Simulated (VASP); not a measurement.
# SnGe in VASP: relaxing the cell with several functionals

Where does SnGe in the zincblende structure come to rest with PBE, PBEsol and LDA? The results are then set beside those of the unnamed code from the same starts. This is a trial cell built on a prototype, not taken from a measured structure, and it needn't be the compound's ground state.

Program: VASP 6.6.1. PAW datasets, plane waves, zero pressure. Note: simulated data, non-magnetic, for a generated structure that need not be the stable one.

## Step 1: The system as given

The symmetry is F-43m (No. 216, cubic); conventional cell a = 5.971 Å, 26.61 Å³ an atom. Around Sn lie 4 Ge at 2.59 Å; around Ge lie 4 Sn at 2.59 Å.

The structure in full:

```
CELL_PARAMETERS angstrom
0.00000 2.98548 2.98548
2.98548 0.00000 2.98548
2.98548 2.98548 0.00000
ATOMIC_POSITIONS crystal
Sn 0.00000 0.00000 0.00000
Ge 0.25000 0.25000 0.25000
```

## Step 2: PBE: cell and atoms

INCAR

```
ENCUT = 600.000000
SIGMA = 0.020000
EDIFF = 1.00e-07
EDIFFG = -5.00e-03
GGA = PE
PREC = Accurate
IBRION = 2
ISIF = 3
ISMEAR = -1
NBANDS = 21
NELM = 120
NSW = 40
LASPH = .TRUE.
LCHARG = .FALSE.
LWAVE = .FALSE.
LREAL = .FALSE.
```

KPOINTS

```
KPOINTS created by Atomic Simulation Environment
0
Gamma
6 6 6
0 0 0
```

POSCAR

```
Sn Ge
 1.0000000000000000
     0.0000000000000000    2.9854782420000001    2.9854782420000001
     2.9854782420000001    0.0000000000000000    2.9854782420000001
     2.9854782420000001    2.9854782420000001    0.0000000000000000
 Sn  Ge
   1   1
Cartesian
  0.0000000000000000  0.0000000000000000  0.0000000000000000
  1.4927391210000001  1.4927391210000001  1.4927391210000001
```

The run uses the recommended PBE PAW datasets (28 valence electrons a neutral cell).

On the command line:

```console
mpirun -np 1 vasp_std
```

The first run moved the cell so far that it was started again from its end, on a fresh basis. The second run's POSCAR:

```
Sn Ge
 1.0000000000000000
    -0.0000000000000000    3.1087243277147327    3.1087243277147327
     3.1087243277147327   -0.0000000000000000    3.1087243277147327
     3.1087243277147327    3.1087243277147327   -0.0000000000000000
 Sn  Ge
   1   1
Cartesian
  0.0000000000000000  0.0000000000000000  0.0000000000000000
  1.5543621638573664  1.5543621638573664  1.5543621638573664
```

The files below are the second run's.

Standard output, without the iteration lines:

```text
POSCAR found type information on POSCAR SnGe
 POSCAR found :  2 types and       2 ions
 LDA part: xc-table for (Slater+PW92), standard interpolation
 POSCAR, INCAR and KPOINTS ok, starting setup
 FFT: planning ... GRIDC
 FFT: planning ... GRID_SOFT
 FFT: planning ... GRID
 WAVECAR not read
 WARNING: random wavefunctions but no delay for mixing, default for NELMDL
 entering main loop
 curvature:   0.00 expect dE= 0.000E+00 dE for cont linesearch  0.000E+00
 search vector abs. value=  0.741E-05
 bond charge predicted
 reached required accuracy - stopping structural energy minimisation
```

OSZICAR:

```text
N       E                     dE             d eps       ncg     rms          rms(c)
DAV:   1     0.225077836464E+03    0.22508E+03   -0.15540E+04   720   0.293E+03
DAV:   2     0.271047930795E+02   -0.19797E+03   -0.19217E+03   672   0.627E+02
DAV:   3    -0.680304933060E+01   -0.33908E+02   -0.33681E+02   767   0.166E+02
DAV:   4    -0.832967693992E+01   -0.15266E+01   -0.15256E+01   762   0.388E+01
DAV:   5    -0.836986078098E+01   -0.40184E-01   -0.40182E-01   837   0.653E+00    0.304E+00
DAV:   6    -0.829215618604E+01    0.77705E-01   -0.10017E-01   976   0.325E+00    0.177E+00
DAV:   7    -0.826955549273E+01    0.22601E-01   -0.68250E-02   743   0.229E+00    0.327E-01
DAV:   8    -0.827077866415E+01   -0.12232E-02   -0.93667E-03   762   0.124E+00    0.922E-02
DAV:   9    -0.827139013130E+01   -0.61147E-03   -0.11096E-03   760   0.310E-01    0.463E-02
DAV:  10    -0.827150749087E+01   -0.11736E-03   -0.16459E-04   758   0.135E-01    0.922E-03
DAV:  11    -0.827151830196E+01   -0.10811E-04   -0.28869E-05   762   0.832E-02    0.423E-03
DAV:  12    -0.827151980442E+01   -0.15025E-05   -0.28408E-06   851   0.162E-02    0.142E-03
DAV:  13    -0.827152028933E+01   -0.48491E-06   -0.64062E-07   624   0.764E-03    0.435E-04
DAV:  14    -0.827152026192E+01    0.27409E-07   -0.35745E-08   509   0.287E-03
   1 F= -.82715203E+01 E0= -.82712615E+01  d E =-.827152E+01
       N       E                     dE             d eps       ncg     rms          rms(c)
DAV:   1    -0.827168643948E+01   -0.16615E-03   -0.27579E-03   812   0.878E-01    0.713E-02
DAV:   2    -0.827156256337E+01    0.12388E-03   -0.18593E-04   884   0.235E-01    0.344E-02
DAV:   3    -0.827152743737E+01    0.35126E-04   -0.76615E-05   912   0.135E-01    0.750E-03
DAV:   4    -0.827152333632E+01    0.41011E-05   -0.53231E-06   892   0.356E-02    0.252E-03
DAV:   5    -0.827152292904E+01    0.40729E-06   -0.20740E-07   589   0.623E-03    0.116E-03
DAV:   6    -0.827152291389E+01    0.15143E-07   -0.28528E-08   401   0.226E-03
   2 F= -.82715229E+01 E0= -.82712642E+01  d E =-.265197E-05
```

From OUTCAR:

```text
k-points           NKPTS =     16   k-points in BZ     NKDIM =     16   number of bands    NBANDS=     21

   NELECT =      28.0000    total number of electrons

   dimension x,y,z NGX =    36 NGY =   36 NGZ =   36
   dimension x,y,z NGXF=    72 NGYF=   72 NGZF=   72

  energy-cutoff  :      600.00
  volume of cell :       60.13
      direct lattice vectors                 reciprocal lattice vectors
     0.000000000  3.109482960  3.109482960    -0.160798437  0.160798437  0.160798437
     3.109482960  0.000000000  3.109482960     0.160798437 -0.160798437  0.160798437
     3.109482960  3.109482960  0.000000000     0.160798437  0.160798437 -0.160798437

 k-points in reciprocal lattice and weights: KPOINTS created by Atomic Simulation Env
   0.00000000  0.00000000  0.00000000       0.005
   0.16666667  0.00000000  0.00000000       0.037
   0.33333333  0.00000000  0.00000000       0.037
   0.50000000  0.00000000  0.00000000       0.019
   0.16666667  0.16666667  0.00000000       0.028
   0.33333333  0.16666667  0.00000000       0.111
   0.50000000  0.16666667  0.00000000       0.111
  -0.33333333  0.16666667  0.00000000       0.111
[... 8 more k-points ...]

 E-fermi :   4.6987

 k-point     1 :       0.0000    0.0000    0.0000
  band No.  band energies     occupation
      1     -19.7009      2.00000
      2     -19.7009      2.00000
      3     -19.7009      2.00000
      4     -19.6856      2.00000
      5     -19.6856      2.00000
      6     -16.6782      2.00000
      7     -16.6782      2.00000
      8     -16.6782      2.00000
      9     -16.6433      2.00000
     10     -16.6433      2.00000
     11      -6.3529      2.00000
     12       3.7725      2.00000
     13       4.8504      0.00101
     14       4.8504      0.00101
     15       4.8504      0.00101
     16       7.2025      0.00000
     17       7.2025      0.00000
     18       7.2025      0.00000
     19      10.4952      0.00000
     20      13.3461      0.00000
     21      13.3461      0.00000

 k-point     2 :       0.1667    0.0000    0.0000
  band No.  band energies     occupation
      1     -19.7011      2.00000
      2     -19.7011      2.00000
      3     -19.7007      2.00000
      4     -19.6851      2.00000
      5     -19.6851      2.00000
      6     -16.6794      2.00000
      7     -16.6755      2.00000
      8     -16.6755      2.00000
      9     -16.6435      2.00000
     10     -16.6435      2.00000
     11      -6.0776      2.00000
     12       1.7504      2.00000
     13       4.4251      2.00000
     14       4.4251      2.00000
     15       5.2781      0.00000
     16       7.7638      0.00000
     17       7.7638      0.00000
     18       8.2538      0.00000
     19      11.6819      0.00000
     20      12.3233      0.00000
     21      12.3233      0.00000

 k-point     3 :       0.3333    0.0000    0.0000
  band No.  band energies     occupation
      1     -19.7013      2.00000
      2     -19.7013      2.00000
      3     -19.7005      2.00000
      4     -19.6842      2.00000
      5     -19.6842      2.00000
      6     -16.6818      2.00000
      7     -16.6709      2.00000
      8     -16.6709      2.00000
      9     -16.6433      2.00000
     10     -16.6433      2.00000
     11      -5.3272      2.00000
     12      -0.5823      2.00000
     13       3.8768      2.00000
     14       3.8768      2.00000
     15       4.8827      0.00020
     16       8.2659      0.00000
     17       8.2659      0.00000
     18      10.5496      0.00000
     19      11.7002      0.00000
     20      12.7603      0.00000
     21      12.7603      0.00000

[... the tables of k-points 4 to 16 left out ...]

  Total       -0.0065373     -0.0065373     -0.0065373      0.0000000      0.0000000      0.0000000
  in kB       -0.1741876     -0.1741876     -0.1741876      0.0000000      0.0000000      0.0000000
  external PRESSURE =      -0.1741876 kB  Pullay stress =       0.0000000 kB

 POSITION                                       TOTAL-FORCE (eV/Angst)
 -----------------------------------------------------------------------------------
      0.00000      3.10948      3.10948         0.000000      0.000000      0.000000
      1.55474      1.55474      1.55474        -0.000000     -0.000000     -0.000000
 -----------------------------------------------------------------------------------
    total drift:                               -0.000000     -0.000000     -0.000000

  FREE ENERGIE OF THE ION-ELECTRON SYSTEM (eV)
  ---------------------------------------------------
  free  energy   TOTEN  =        -8.2715229139 eV

  energy  without entropy=       -8.2710054749  energy(sigma->0) =       -8.27126419
```

CONTCAR

```
Sn Ge
   1.00000000000000
     0.0000000000000000    3.1094829595381315    3.1094829595381315
     3.1094829595381315    0.0000000000000000    3.1094829595381315
     3.1094829595381315    3.1094829595381315    0.0000000000000000
  Sn              Ge
     1     1
Direct
     1.0000000000000000    0.0000000000000000    0.0000000000000000
     0.2500000000000000    0.2500000000000000    0.2500000000000000

  0.00000000E+00  0.00000000E+00  0.00000000E+00
  0.00000000E+00  0.00000000E+00  0.00000000E+00
```

Hardware: 1 MPI rank of Intel Xeon 6975P-C, shared host.

Step by step:

```
step  energy change (meV/atom)  largest force (eV/Å)  pressure (GPa)  volume (Å³/atom)
   1                       0.0                0.0000            0.03            30.043
   2                       0.0                0.0000           -0.02            30.065
```

```
                       before   after    change
                a (Å)   5.971   6.219   +4.15 %
     volume (Å³/atom)  26.610  30.065  +12.99 %
shortest distance (Å)   2.586   2.693   +4.15 %
          space group   F-43m   F-43m      same
```

## Step 3: Relaxing with PBEsol

This run has another start. The cell comes from an earlier relaxation with PBE in another program.

INCAR: that of step 2 with these lines changed.

```diff
@@ -4,3 +4,3 @@
 EDIFFG = -5.00e-03
-GGA = PE
+GGA = PS
 PREC = Accurate
```

KPOINTS is that of step 2.

POSCAR

```
Sn Ge
 1.0000000000000000
     0.0000000000000000    3.1091231586591657    3.1091231586591657
     3.1091231586591657    0.0000000000000000    3.1091231586591657
     3.1091231586591657    3.1091231586591657    0.0000000000000000
 Sn  Ge
   1   1
Cartesian
  0.0000000000000000  0.0000000000000000 -0.0000000000000000
  1.5545615793295828  1.5545615793295828  1.5545615793295828
```

On the command line:

```console
mpirun -np 1 vasp_std
```

The first run moved the cell so far that it was started again from its end, on a fresh basis. The second run's POSCAR:

```
Sn Ge
 1.0000000000000000
    -0.0000000000000000    3.0594844652550242    3.0594844652550242
     3.0594844652550242    0.0000000000000000    3.0594844652550242
     3.0594844652550242    3.0594844652550242    0.0000000000000000
 Sn  Ge
   1   1
Cartesian
  0.0000000000000000  0.0000000000000000  0.0000000000000000
  1.5297422326275121  1.5297422326275121  1.5297422326275121
```

The files below are the second run's.

Printed to the terminal (iteration lines stand in OSZICAR):

```text
POSCAR found type information on POSCAR SnGe
 POSCAR found :  2 types and       2 ions
 -----------------------------------------------------------------------------
|                                                                             |
|                                                                             |
|     You enforced a specific xc type in the INCAR file but a different       |
|     I HOPE YOU KNOW WHAT YOU ARE DOING!                                     |
|                                                                             |
 -----------------------------------------------------------------------------

 LDA part: xc-table for (Slater+PW92), standard interpolation
 POSCAR, INCAR and KPOINTS ok, starting setup
 FFT: planning ... GRIDC
 FFT: planning ... GRID_SOFT
 FFT: planning ... GRID
 WAVECAR not read
 WARNING: random wavefunctions but no delay for mixing, default for NELMDL
 entering main loop
 curvature:   0.00 expect dE= 0.000E+00 dE for cont linesearch  0.000E+00
 search vector abs. value=  0.962E-07
 reached required accuracy - stopping structural energy minimisation
```

OSZICAR:

```text
N       E                     dE             d eps       ncg     rms          rms(c)
DAV:   1     0.229203901131E+03    0.22920E+03   -0.15630E+04   746   0.298E+03
DAV:   2     0.255630277205E+02   -0.20364E+03   -0.19734E+03   672   0.659E+02
DAV:   3    -0.779471024747E+01   -0.33358E+02   -0.33138E+02   772   0.165E+02
DAV:   4    -0.919348063591E+01   -0.13988E+01   -0.13979E+01   787   0.375E+01
DAV:   5    -0.923385444222E+01   -0.40374E-01   -0.40373E-01   935   0.645E+00    0.330E+00
DAV:   6    -0.911006981189E+01    0.12378E+00   -0.10974E-01   917   0.369E+00    0.185E+00
DAV:   7    -0.906983895101E+01    0.40231E-01   -0.83500E-02   759   0.282E+00    0.321E-01
DAV:   8    -0.906960120536E+01    0.23775E-03   -0.10584E-02   747   0.130E+00    0.869E-02
DAV:   9    -0.906992628707E+01   -0.32508E-03   -0.88554E-04   802   0.284E-01    0.434E-02
DAV:  10    -0.906999149417E+01   -0.65207E-04   -0.12101E-04   742   0.144E-01    0.824E-03
DAV:  11    -0.906999397266E+01   -0.24785E-05   -0.19998E-05   881   0.776E-02    0.472E-03
DAV:  12    -0.906999453082E+01   -0.55816E-06   -0.26006E-06   815   0.187E-02    0.120E-03
DAV:  13    -0.906999470483E+01   -0.17401E-06   -0.25607E-07   664   0.567E-03    0.577E-04
DAV:  14    -0.906999468778E+01    0.17047E-07   -0.18961E-08   431   0.170E-03
   1 F= -.90699947E+01 E0= -.90697280E+01  d E =-.906999E+01
```

From OUTCAR:

```text
k-points           NKPTS =     16   k-points in BZ     NKDIM =     16   number of bands    NBANDS=     21

   NELECT =      28.0000    total number of electrons

   dimension x,y,z NGX =    36 NGY =   36 NGZ =   36
   dimension x,y,z NGXF=    72 NGYF=   72 NGZF=   72

  energy-cutoff  :      600.00
  volume of cell :       57.28
      direct lattice vectors                 reciprocal lattice vectors
     0.000000000  3.059484465  3.059484465    -0.163426226  0.163426226  0.163426226
     3.059484465  0.000000000  3.059484465     0.163426226 -0.163426226  0.163426226
     3.059484465  3.059484465  0.000000000     0.163426226  0.163426226 -0.163426226

 k-points in reciprocal lattice and weights: KPOINTS created by Atomic Simulation Env
   0.00000000  0.00000000  0.00000000       0.005
   0.16666667  0.00000000  0.00000000       0.037
   0.33333333  0.00000000  0.00000000       0.037
   0.50000000  0.00000000  0.00000000       0.019
   0.16666667  0.16666667  0.00000000       0.028
   0.33333333  0.16666667  0.00000000       0.111
   0.50000000  0.16666667  0.00000000       0.111
  -0.33333333  0.16666667  0.00000000       0.111
[... 8 more k-points ...]

 E-fermi :   5.0842

 k-point     1 :       0.0000    0.0000    0.0000
  band No.  band energies     occupation
      1     -19.3615      2.00000
      2     -19.3615      2.00000
      3     -19.3615      2.00000
      4     -19.3432      2.00000
      5     -19.3432      2.00000
      6     -16.3128      2.00000
      7     -16.3128      2.00000
      8     -16.3128      2.00000
      9     -16.2699      2.00000
     10     -16.2699      2.00000
     11      -6.3684      2.00000
     12       4.4069      2.00000
     13       5.1883      0.01092
     14       5.1883      0.01092
     15       5.1883      0.01092
     16       7.5405      0.00000
     17       7.5405      0.00000
     18       7.5405      0.00000
     19      10.7479      0.00000
     20      13.8096      0.00000
     21      13.8096      0.00000

 k-point     2 :       0.1667    0.0000    0.0000
  band No.  band energies     occupation
      1     -19.3618      2.00000
      2     -19.3618      2.00000
      3     -19.3613      2.00000
      4     -19.3425      2.00000
      5     -19.3425      2.00000
      6     -16.3144      2.00000
      7     -16.3094      2.00000
      8     -16.3094      2.00000
      9     -16.2703      2.00000
     10     -16.2703      2.00000
     11      -6.0776      2.00000
     12       2.1162      2.00000
     13       4.7306      2.00000
     14       4.7306      2.00000
     15       5.7059      0.00000
     16       8.1350      0.00000
     17       8.1350      0.00000
     18       8.6842      0.00000
     19      12.0005      0.00000
     20      12.6734      0.00000
     21      12.6734      0.00000

 k-point     3 :       0.3333    0.0000    0.0000
  band No.  band energies     occupation
      1     -19.3621      2.00000
      2     -19.3621      2.00000
      3     -19.3610      2.00000
      4     -19.3413      2.00000
      5     -19.3413      2.00000
      6     -16.3175      2.00000
      7     -16.3037      2.00000
      8     -16.3037      2.00000
      9     -16.2700      2.00000
     10     -16.2700      2.00000
     11      -5.2801      2.00000
     12      -0.3741      2.00000
     13       4.1503      2.00000
     14       4.1503      2.00000
     15       5.2747      0.00015
     16       8.6273      0.00000
     17       8.6273      0.00000
     18      11.0002      0.00000
     19      11.9762      0.00000
     20      13.1549      0.00000
     21      13.1549      0.00000

[... the tables of k-points 4 to 16 left out ...]

  Total        0.0011523      0.0011523      0.0011523      0.0000000     -0.0000000      0.0000000
  in kB        0.0322331      0.0322331      0.0322331      0.0000000     -0.0000000      0.0000000
  external PRESSURE =       0.0322331 kB  Pullay stress =       0.0000000 kB

 POSITION                                       TOTAL-FORCE (eV/Angst)
 -----------------------------------------------------------------------------------
      0.00000      0.00000      0.00000        -0.000000     -0.000000     -0.000000
      1.52974      1.52974      1.52974         0.000000      0.000000      0.000000
 -----------------------------------------------------------------------------------
    total drift:                               -0.000000     -0.000000     -0.000000

  FREE ENERGIE OF THE ION-ELECTRON SYSTEM (eV)
  ---------------------------------------------------
  free  energy   TOTEN  =        -9.0699946878 eV

  energy  without entropy=       -9.0694613070  energy(sigma->0) =       -9.06972800
```

CONTCAR

```
Sn Ge
   1.00000000000000
     0.0000000000000000    3.0594844652550242    3.0594844652550242
     3.0594844652550242    0.0000000000000000    3.0594844652550242
     3.0594844652550242    3.0594844652550242    0.0000000000000000
  Sn              Ge
     1     1
Direct
     0.0000000000000000    0.0000000000000000    0.0000000000000000
     0.2500000000000000    0.2500000000000000    0.2500000000000000

  0.00000000E+00  0.00000000E+00  0.00000000E+00
  0.00000000E+00  0.00000000E+00  0.00000000E+00
```

Hardware: 1 MPI rank of Intel Xeon 6975P-C, shared host.

|  | before | after | change |
| --- | --- | --- | --- |
| a (Å) | 6.218 | 6.119 | -1.60 % |
| volume (Å³/atom) | 30.055 | 28.638 | -4.71 % |
| shortest distance (Å) | 2.693 | 2.650 | -1.60 % |
| space group | F-43m | F-43m | same |

(Continued in part 2 of 2.)

Wall-clock times with 2 atoms in the input: PBEsol relaxation, 10 s; LDA relaxation, 16 s; PBE relaxation, 16 s. They ran on one MPI rank of Intel Xeon 6975P-C. This isn't a like-for-like benchmark. The machines were shared with other jobs.
